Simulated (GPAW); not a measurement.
CuO:

```
Cu O
1.0
     2.83633    0.00000    0.00000
    -1.41816    2.45633    0.00000
     0.00000    0.00000    2.76811
Cu O
1 1
Direct
  0.00000 0.00000 0.00000
  0.66667 0.33333 0.50000
```

Measurements of this composition are mostly on another form, of space group No. 15.

Base run:

* Program: GPAW 26.7.0
* Functional: LDA
* Potentials or basis: the program's PAW data sets (release 1.2.1) made for this functional
* Cutoff: 800 eV
* Basis: pw
* k mesh: 11 × 11 × 10
* Occupations: fermi-dirac, width 0.05 eV
* Spin: no spin polarisation

Its results: pressure -15.5 GPa.

The run is repeated on the same cell with these changes: potentials or basis from the program's PAW data sets (release 1.2.1) made for this functional to JTH PAW 2.0, LDA; valence electrons from 17 to 25. What comes out?

Pressure -16.9 GPa.

Caveats: an odd number of electrons without spin polarisation forces a metal; a magnetic or distorted state may lie lower; the run has no spin polarisation; with this Cu data set, volumes or pressures lay over 1.5 % or 2 GPa off other programs in two to four cells of ten (some runs); the program truncates these outside data sets (some runs).

Run times: of two timed runs behind this (LDA band structure; inputs of 2 atoms), the shorter took 70 s of wall time and the longer 77 s, on one thread of Intel Xeon Platinum 8259CL (Skylake/Cascade Lake). The hosts were shared with other jobs, which can slow a run.
